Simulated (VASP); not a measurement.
Something may be wrong with this VASP 6.6.1 calculation of Hf2Pd.

INCAR

```
SYSTEM = Hf2Pd
PREC     = Accurate       ! precision mode
ENCUT    = 520            ! plane-wave cutoff, eV
EDIFF    = 1E-6           ! SCF threshold, eV
ISMEAR   = -5             ! smearing method
SIGMA    = 0.1            ! smearing width, eV
LREAL    = .False.        ! projectors in reciprocal space
LASPH    = .True.         ! aspherical terms in the spheres
NELM     = 69             ! most SCF steps
ALGO     = Normal         ! electronic algorithm
ISIF     = 2              ! what is computed and relaxed
LWAVE    = .False.        ! write WAVECAR
LCHARG   = .True.         ! write CHGCAR
LNONCOLLINEAR= .True.         ! non-collinear magnetism
MAGMOM   = 0 0 0 0 0 0 0 0 0 ! initial moments
LSORBIT  = .True.         ! spin-orbit coupling
GGA_COMPAT= .False.      
LMAXMIX  = 4              ! l up to which the mixer works
GGA      = B5             ! functional
ALDAX    = 1.0          
AGGAX    = 1.0          
AGGAC    = 1.0          
ALDAC    = 0.0          
IVDW     = 13             ! dispersion correction
VDW_S6   = 1.0          
VDW_S8   = 2.34076671   
VDW_A1   = 0.44488865   
VDW_A2   = 4.0933009
```

The input KPOINTS:

```
regular mesh
0
Gamma
  2 1 1
  0 0 0
```

Contents of POSCAR:

```
Hf2Pd
1.0
    0.1213680000      3.1416590000      3.2599290000
    3.2673640000      0.0623210000      3.3189760000
    3.3216960000      3.2550380000      0.0079880000
Hf Pd
2 1
Direct
    0.2500000000      0.2500000000      0.2500000000
    0.7500000000      0.7500000000      0.7500000000
    0.0000000000      0.0000000000      0.0000000000
```

Potentials or basis: VASP PAW PBE potentials, release 64 (Hf_pv, Pd).

Run with:

```bash
$ cat potpaw_PBE.64/Hf_pv/POTCAR potpaw_PBE.64/Pd/POTCAR > POTCAR
$ mpirun -np 1 vasp_ncl > vasp.out
```

OUTCAR:

```text
SYSTEM = Hf2Pd
   PREC = Accurate
   ENCUT = 520
   EDIFF = 1E-6
   ISMEAR = -5
   LREAL = .False.
   LASPH = .True.
   NELM = 69
   ISIF = 2
   LNONCOLLINEAR = .True.
[... 123 lines left out ...]
|     EEEEEEE  RRRRRR   RRRRRR   OOOOOOO  RRRRRR      ###     ###     ###     |
|     E        R     R  R     R  O     O  R     R     ###     ###     ###     |
|     E        R     R  R     R  O     O  R     R     ###     ###     ###     |
|     EEEEE    RRRRRR   RRRRRR   O     O  RRRRRR       #       #       #      |
|     E        R   R    R   R    O     O  R   R                               |
|     E        R    R   R    R   O     O  R    R      ###     ###     ###     |
|     EEEEEEE  R     R  R     R  OOOOOOO  R     R     ###     ###     ###     |
|                                                                             |
|     IBZKPT: tetrahedron method fails for NKPT<4. NKPT = 2                   |
|                                                                             |
|       ---->  I REFUSE TO CONTINUE WITH THIS SICK JOB ... BYE!!! <----       |
|                                                                             |
 -----------------------------------------------------------------------------
```

On the terminal:

```text
POSCAR found type information on POSCAR HfPd
 POSCAR found :  2 types and       3 ions
[... 25 lines left out ...]

1
```

Question: What happened, and what is wrong with the input?

Answer: The input was rejected before any iteration. The input holds a flaw that was put in on purpose: tetrahedra on too few k points (ISMEAR = -5; k = 2 × 1 × 1).

The VASP run behind this (3 atoms in its input) lasted 0.6 s of wall time on one MPI rank of Intel Xeon 6975P-C (Granite Rapids). The host was shared with other jobs, which can slow a run.
